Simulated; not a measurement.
Structure: GaB3Sb4, ordered on the zincblende lattice (Pmm2) with 8 atoms a cell, at its r2SCAN minimum. The symmetry is Pmm2 (No. 25, orthorhombic); a = 3.847 Å, b = 7.756 Å, c = 5.485 Å in the conventional setting, 20.46 Å³ an atom. B has 4 Sb at 2.32–2.33 Å; Sb has 3 B at 2.27–2.32 Å and 1 Ga at 2.57 Å; B has 4 Sb at 2.27–2.32 Å; Sb has 4 B at 2.32–2.33 Å; Ga has 4 Sb at 2.54–2.57 Å; Sb has 2 B at 2.33 Å and 2 Ga at 2.54 Å.

3 runs of the program on this cell differ in the functional (and in the settings that go with it). Levels are in eV from each run's valence top; v1 is the last filled band, c1 the first empty one.

Run A, mean stress 0.0 GPa (compression positive):
```tsv
point	v2	v1	c1	c2
Γ	-0.35	0.00	0.23	0.81
X	-2.56	-1.66	0.15	0.68
S	-3.69	-3.13	1.33	1.59
```

Run B, mean stress -0.8 GPa (compression positive):
```tsv
point	v2	v1	c1	c2
Γ	-0.37	0.00	0.62	1.20
X	-2.63	-1.70	0.49	1.04
S	-3.80	-3.22	1.71	1.97
```

Run C, mean stress +1.5 GPa (compression positive):
```tsv
point	v2	v1	c1	c2
Γ	-0.36	0.00	0.10	0.61
X	-2.45	-1.56	-0.01	0.54
S	-3.52	-2.98	1.17	1.37
```

Question: Match the runs to PBE, r2SCAN, HSE06.

Answer: A is r2SCAN, B is HSE06, C is PBE. In order of the gap: PBE none (overlap 0.01), r2SCAN 0.15, HSE06 0.49 eV. The stress vanishes for r2SCAN, which relaxed the cell.

Note: simulated data, non-magnetic, for a generated structure that need not be the stable one.

No spin-orbit coupling is included; it can move band edges with weight on the heavy atoms by tenths of an eV.

The stress of a hybrid is loosely converged in these runs.

Gaps or overlaps of about a tenth of an eV are at the limit of these meshes: between the points read a gap can be smaller or closed.

The meshes of the hybrids are coarse, so their gaps aren't converged to the digits shown.

Wall-clock times with 8 atoms in the input: r2SCAN single point, 26 s; PBE band structure, 27 s; PBE relaxation, 58 s; r2SCAN relaxation, 81 s; HSE06 single point, 2.4 min. They ran on 4 threads of Arm Neoverse V2. Launch command: `dft run input.yaml --threads 4 --pin off --max-ram 6451MiB --backend cpu --events-out ev --progress --plain --runs-dir out`. The times give a sense of scale, and aren't a controlled comparison. The hosts were shared with other jobs. The program was a development build.
